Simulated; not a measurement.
Method: DFT PBE, scalar-relativistic, plane waves, PAW. All cells share a 420 eV cutoff and Γ-centred k meshes spaced at most about 0.3 Å⁻¹ (about 0.25 or finer for metals, 2π included). Spin is collinear in cells that carry moments; the others ran without spin or lost their moments.

These are static total energies at zero pressure.

Compare these two cells of HfVSe4, each relaxed at this level.

A. (opposed moments near 1.2 μB on the magnetic atoms; signs in the order of the file 0 0 + − 0 0 0 0 0 0 0 0)

```xyz
12
Lattice="3.6142 0.0000 0.0000 -1.8071 3.1299 0.0000 0.0000 0.0000 26.9646" Properties=species:S:1:pos:R:3 pbc="T T T"
Hf    0.0000    0.0000   20.2234
Hf    0.0000    0.0000    6.7411
V     0.0000    0.0000    0.0000
V     0.0000    0.0000   13.4823
Se    1.8071    1.0433   25.4999
Se    0.0000    2.0866    1.4647
Se    1.8071    1.0433    5.0965
Se    0.0000    2.0866   21.8681
Se    1.8071    1.0433   12.0176
Se    0.0000    2.0866   14.9470
Se    1.8071    1.0433   18.5788
Se    0.0000    2.0866    8.3858
```

B. (no moments)

```xyz
6
Lattice="3.5764 0.0000 0.0000 -1.7882 3.0972 0.0000 0.0000 0.0000 13.6188" Properties=species:S:1:pos:R:3 pbc="T T T"
Hf    0.0000    0.0000    0.0000
V     0.0000    0.0000    6.8094
Se    1.7882    1.0324    5.3228
Se    0.0000    2.0648    8.2960
Se    1.7882    1.0324   11.9583
Se    0.0000    2.0648    1.6605
```

Question: Which magnetic state is lower, and by how much?

Answer: A is lower, by 23 meV/atom. The two are one arrangement of atoms in two magnetic states, so this is the energy between those states, with the strain that each brings. A has Hf and V ordered on cadmium iodide sites, space group P-3m1 (No. 164), 25.4 Å³/atom and no gap on its mesh; B has Hf and V ordered on cadmium iodide sites, space group P-3m1 (No. 164), 25.1 Å³/atom and no gap. In A, around Hf lie 6 Se at 2.66 Å; around V lie 6 Se at 2.55 Å; Se on its first site is surrounded by 3 V at 2.55 Å; 1 more site not described. In B, Hf has 6 Se at 2.65 Å; V is surrounded by 6 Se at 2.54 Å; around Se on its first site lie 3 V at 2.54 Å; 1 more site not described. Both come from invented guesses.

The k mesh leaves some 4 meV/atom of noise in the energy of each metallic cell. Weakly bound directions are ill-defined at this level, which has no dispersion term (P-3m1 at 25.4 Å³/atom, P-3m1 at 25.1 Å³/atom), and this can change margins and order among such cells. These runs have no spin–orbit coupling, which can matter for Hf. In P-3m1 at 25.1 Å³/atom an odd number of electrons in the primitive cell allows no gap without spin; a larger cell or a magnetic state could open one. No Hubbard U is applied to the 3d shell of V. The magnetic state reached may not be the lowest. Cells relaxed within their symmetry can be saddle points.
